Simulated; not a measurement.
# CdSe: a single-point run

The task is a single-point run on CdSe. The structure is shown as the input types it. The cell is built on a prototype (rocksalt) and needn't be the phase found in nature.

Program: an electronic-structure code. Level of theory: density functional or hybrid calculation with the settings of its input, plane waves. These are calculated values, not measurements.

2 further runs of the same task are left out: 2 that didn't finish.

## 1. The structure to begin with

The structure is cubic, space group Fm-3m (No. 225). The conventional cell has a = 5.686 Å, b = 5.686 Å, c = 5.686 Å, α = 90.00°, β = 90.00°, γ = 90.00°. Around Cd (site symmetry m-3m) lie 6 Se at 2.84 Å. Se (site symmetry m-3m) has 6 Cd at 2.84 Å as nearest neighbours.

As a file:

```xyz
2
Lattice="0.0000 2.8429 2.8429 2.8429 0.0000 2.8429 2.8429 2.8429 0.0000" Properties=species:S:1:pos:R:3 pbc="T T T"
Cd    0.0000    0.0000    0.0000
Se    2.8429    2.8429    2.8429
```

## 2. The calculation

Input file input.yaml:

```yaml
crystal:
  lattice:
    - [0.0, 2.8429458735, 2.8429458735]
    - [2.8429458735, 0.0, 2.8429458735]
    - [2.8429458735, 2.8429458735, 0.0]
  atoms:
    - { symbol: Cd, position: [0.0, 0.0, 0.0] }
    - { symbol: Se, position: [0.5, 0.5, 0.5] }
kpoints:
  mp_grid: { grid: [6, 6, 6] }
hamiltonian:
  xc: pbe
scf:
  occupations: { method: cold, width: 4 }
  n_extra_bands: 4
output:
  forces: true
  stress: true
  eigenvalues: true
```

The run is started by

```sh
dft run input.yaml --threads 4 --pin off --max-ram 3686MiB --backend cpu --events-out ev --progress --plain --runs-dir out
```

Q: Will this input give a usable result? If not, why, and what should change?

The program finished normally. Convergence says nothing about whether the input makes sense.

The suspect setting: scf.occupations.width is 4. A smearing this wide moves electrons out of filled levels into empty ones.

To check: set scf.occupations.width to 0.2.

Of two timed runs behind this (inputs of 2 atoms), the shorter took 0.65 s of wall time and the longer 0.91 s, on 4 threads of Arm Neoverse N1. The hosts were shared, and the program was a development build.
